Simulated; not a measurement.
Here is an unrelaxed guess for MoF6.

```cif
data_structure
_symmetry_space_group_name_H-M 'Fm-3m'
_symmetry_Int_Tables_number 225
_cell_length_a 7.1560
_cell_length_b 7.1560
_cell_length_c 7.1560
_cell_angle_alpha 90.000
_cell_angle_beta 90.000
_cell_angle_gamma 90.000
_cell_volume 366.45
loop_
_atom_site_label
_atom_site_type_symbol
_atom_site_symmetry_multiplicity
_atom_site_Wyckoff_symbol
_atom_site_fract_x
_atom_site_fract_y
_atom_site_fract_z
_atom_site_occupancy
Mo1 Mo 4 a 0.00000 0.00000 0.00000 1
F1 F 24 d 0.25000 0.75000 0.00000 1
```

Computed with DFT PBE, scalar-relativistic, plane waves, PAW. Plane waves to 420 eV, a k mesh through Γ of 4×4×4 on the computed 7-atom cell and Gaussian smearing (0.10 eV); collinear spin from starting moments 1.0 0.0 0.0 0.0 0.0 0.0 0.0 μB.

Energies over the elements count from the elements' standard structures at the same level (F₂ as a molecule), with no fitted energy shifts.

Question: How far from equilibrium is it?

Answer: The pressure is -19.9 GPa (it wants to contract), the largest force is 0.00 eV/Å (symmetry fixes the atoms), and the energy is −0.59 eV/atom against the elements. The shortest distance is 2.53 Å.

Question: How much does it gain on relaxing, and where does it end?

Answer: Relaxing gains about 0.29 eV/atom (the start's value is from the coarse mesh, so the gain is rough) in 12 ionic steps and ends at −0.89 eV/atom on the finer mesh. The symmetry stays Fm-3m (No. 225). The volume per atom shrinks by 26.8 %, from 13.1 to 9.6 Å³. The shortest distance goes from 2.53 Å (Mo–F and F–F) to 2.28 Å (Mo–F and F–F). Conventional cell: a = 6.448 Å. Mo is surrounded by 12 F at 2.28 Å; F has 2 Mo at 2.28 Å and 8 F at 2.28 Å.

The last run used collinear spin, a 10×10×10 mesh for its 7-atom cell and Gaussian smearing of 0.10 eV. The magnetic state reached may not be the lowest. The relaxation can't lower the symmetry of the start. Symmetry constrained the relaxation, so the result can be a saddle point.

Wall times with 7 atoms in the input, where recorded: PBE single point, 7.9 s; PBE cell relaxation (3 runs), 15 to 60 s each. They ran on one thread of Arm Neoverse V1. Launch command: `dft run input.yaml --threads 1 --pin off --max-ram 2048MiB --backend cpu --events-out ev --progress --plain --runs-dir out`. This isn't a like-for-like benchmark. The hosts were shared with other jobs. The program was a development build.
